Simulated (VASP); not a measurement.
# A VASP 6.6.1 single-point calculation on Mg2Ge

INCAR

```
ISIF = 2
NELM = 61
ENCUT = 520
SIGMA = 0.02
LASPH = .TRUE.
PREC = Accurate
EDIFF = 1E-7
LWAVE = .FALSE.
LCHARG = .FALSE.
NSW = 0
NELECT = 17
GGA = PE
ISMEAR = -1
LREAL = .FALSE.
NBANDS = 16
IBRION = -1
```

KPOINTS

```
KPOINTS created by Atomic Simulation Environment
0
Gamma
8 8 8
0 0 0
```

POSCAR

```
Ge Mg
 1.0000000000000000
     0.0000000000000000    3.1831012374999998    3.2467632623000000
     3.1831012374999998    0.0000000000000000    3.2467632623000000
     3.1831012374999998    3.1831012374999998    0.0000000000000000
 Ge  Mg
   1   2
Cartesian
  0.0000000000000000  0.0000000000000000  0.0000000000000000
  1.5915506187499999  1.5915506187499999  1.6233816311500000
  4.7746518562499993  4.7746518562499993  4.8701448934500009
```

The recommended PBE PAW datasets give the neutral cell 18 valence electrons.

Command

```
mpirun -np 1 vasp_std
```

Predict the outcome of this run.

It converged. Results: pressure -13.6 GPa.

OSZICAR

```
N       E                     dE             d eps       ncg     rms          rms(c)
DAV:   1     0.778840567421E+02    0.77884E+02   -0.77970E+03  2024   0.163E+03
DAV:   2     0.344391536646E+00   -0.77540E+02   -0.73991E+02  2024   0.403E+02
DAV:   3    -0.107128691422E+02   -0.11057E+02   -0.11017E+02  2400   0.871E+01
DAV:   4    -0.110333886250E+02   -0.32052E+00   -0.32047E+00  2272   0.151E+01
DAV:   5    -0.110403241039E+02   -0.69355E-02   -0.69354E-02  2448   0.251E+00    0.242E+00
DAV:   6    -0.111622947963E+02   -0.12197E+00   -0.50600E-02  2288   0.160E+00    0.127E+00
DAV:   7    -0.111326431704E+02    0.29652E-01   -0.20838E-01  2216   0.196E+00    0.391E-01
DAV:   8    -0.111267656894E+02    0.58775E-02   -0.18098E-02  2264   0.829E-01    0.263E-01
DAV:   9    -0.111252401132E+02    0.15256E-02   -0.12883E-02  2432   0.118E+00    0.972E-02
DAV:  10    -0.111252182797E+02    0.21834E-04   -0.78524E-04  2360   0.326E-01    0.854E-02
DAV:  11    -0.111250115716E+02    0.20671E-03   -0.31156E-04  2280   0.238E-01    0.381E-02
DAV:  12    -0.111249714777E+02    0.40094E-04   -0.10499E-04  2480   0.938E-02    0.891E-03
DAV:  13    -0.111249718524E+02   -0.37470E-06   -0.85586E-06  2520   0.223E-02    0.209E-03
DAV:  14    -0.111249721510E+02   -0.29861E-06   -0.12664E-06  2456   0.107E-02    0.202E-03
DAV:  15    -0.111249718439E+02    0.30714E-06   -0.15260E-07  1480   0.451E-03    0.477E-04
DAV:  16    -0.111249717531E+02    0.90802E-07   -0.15049E-08  1184   0.119E-03
   1 F= -.11124972E+02 E0= -.11123863E+02  d E =-.221844E-02
```

The cell is charged and sits in a uniform background.

On sound settings PBE gives a gap of 0.10 eV on its mesh and a pressure of 0.1 GPa for the intended cell.

The VASP run behind this (3 atoms in its input) took 58 s of wall time on one MPI rank of Intel Xeon Platinum 8488C. The host was shared with other jobs, which can slow a run.
